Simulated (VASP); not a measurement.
Write the native input for VASP 6.6.1 that does the following.

```
Task                   : relaxation of cell and atoms
Functional             : PBE
Potentials or basis    : VASP PAW PBE potentials, release 64 (Cd, O)
Cutoff                 : 520 eV
k mesh                 : 6 × 6 × 6
Occupations            : gaussian, width 0.1 eV
Spin                   : no spin polarisation
Target pressure        : 18 GPa
Further INCAR settings : ALGO = Normal; EDIFF = 1e-07; IBRION = 2; EDIFFG = -0.002; NSW = 80; ISIF = 3
Target pressure        : 18 GPa
```

The structure of CdO lies in POSCAR:

```
CdO                                     
1.0
    2.8363480110     -0.0000000000      0.0000000000
   -0.0000000000      2.8363480110     -0.0000000000
    0.0000000000     -0.0000000000      2.8363480110
  Cd              O             
     1     1
Direct
     0.0000000000000000    0.0000000000000000    0.0000000000000000
     0.5000000000000000    0.5000000000000000    0.5000000000000000
```

The cell was built by a generator and needn't be a form met in nature.

The input as run:

INCAR

```
  ALGO = Normal
  EDIFF = 1E-7
  EDIFFG = -0.002
  ENCUT = 520
  GGA = PE
  IBRION = 2
  ISIF = 3
  ISMEAR = 0
  LASPH = T
  LCHARG = F
  LREAL = F
  LWAVE = F
  NELM = 100
  NSW = 80
  PREC = Accurate
  PSTRESS = 180.0
  SIGMA = 0.1
```

KPOINTS

```
k-points
0
Gamma
  6 6 6
```

Potentials or basis: VASP PAW PBE potentials, release 64 (Cd, O).

Command:

```console
$ cat potpaw_PBE.64/Cd/POTCAR potpaw_PBE.64/O/POTCAR > POTCAR
$ mpirun -np 1 vasp_std > vasp.out
```

Results of the run:

| Item | Value |
| --- | --- |
| Relaxed volume | 11.42 Å³/atom |
| Relaxed cell | a = 2.837 Å, b = 2.837 Å, c = 2.837 Å, α = 90.00°, β = 90.00°, γ = 90.00° |
| Space group after relaxing (to 0.05 Å) | Pm-3m (No. 221) |
| Energy change on relaxing (the enthalpy is what falls) | -1.5 meV/atom |
| Ionic steps | 3 |
| Pressure after relaxing | 18.0 GPa |
| Band gap on the k mesh | none (metal or under the smearing width) |

Caveat: the k mesh is coarse (spacing up to 0.37 Å⁻¹), so the values aren't converged; the cell is relaxed towards a set pressure, so the enthalpy falls and the energy may rise.

Run time: 10 s on 1 thread of Intel(R) Xeon(R) Platinum 8488C (Sapphire Rapids), with other jobs on the host, peak memory 0.14 GiB.
